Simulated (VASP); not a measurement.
## HgS: core levels with PBE

Crystal: HgS.

```
CELL_PARAMETERS angstrom
3.84237 0.00000 0.00000
-1.92118 3.32759 0.00000
0.00000 0.00000 3.49178
ATOMIC_POSITIONS crystal
Hg 0.00000 0.00000 0.00000
S 0.33333 0.66667 0.50000
```

The cell was built by a generator and needn't be a form met in nature.

| Item | Value |
| --- | --- |
| Program | VASP 6.6.1 |
| Task | core levels |
| Functional | PBE |
| Potentials or basis | VASP PAW PBE potentials, release 64 (Hg, S) |
| Cutoff | 520 eV |
| k mesh | 8 × 8 × 8 |
| Occupations | gaussian, width 0.02 eV |
| Spin | no spin polarisation |
| Further INCAR settings | ALGO = Normal; EDIFF = 1e-07 |

The pressure is 0.3 GPa and the band gap on the k mesh is none (metal or under the smearing width).

Stress tensor (GPa, compression positive):
```
 0.44  0.00  0.00
 0.00  0.44  0.00
 0.00  0.00 -0.08
```

Levels at points of the mesh, in eV from the Fermi level:
```csv
k point,band 5,band 6,band 7,band 8,band 9,band 10,band 11,band 12,band 13
"(0.00, 0.00, 0.00)",-5.81,-5.81,-1.35,-1.16,-0.47,-0.47,6.93,6.93,7.48
"(0.50, 0.00, 0.00)",-5.87,-5.83,-4.87,-1.85,0.16,1.71,5.50,8.08,8.46
"(0.50, 0.50, 0.00)",-5.87,-5.83,-4.87,-1.85,0.16,1.71,5.50,8.08,8.46
"(0.00, 0.00, 0.50)",-6.13,-6.13,-4.88,-0.12,-0.12,3.84,4.21,8.87,8.87
"(0.50, 0.00, 0.50)",-5.75,-5.53,-3.33,-2.85,-1.07,0.04,5.51,5.85,6.77
"(0.50, 0.50, 0.50)",-5.75,-5.53,-3.33,-2.85,-1.07,0.04,5.51,5.85,6.77
```

Core levels (eV, on the scale of the bands):
| atom | levels |
| --- | --- |
| 1 Hg | 1s -83139.2, 2s -14726.8, 2p -12694.2, 3s -3489.6, 3p -2902.6, 3d -2286.3, 4s -762.0, 4p -569.7, 4d -341.8, 4f -89.1, 5s -111.4, 5p -59.7 |
| 2 S | 1s -2396.4, 2s -202.3, 2p -147.1 |

Wall time 26 s on 1 thread of Intel(R) Xeon(R) 6975P-C (Granite Rapids), on a shared host, peak memory 0.21 GiB.

Spin-orbit coupling is left out, which matters for the levels of Hg.
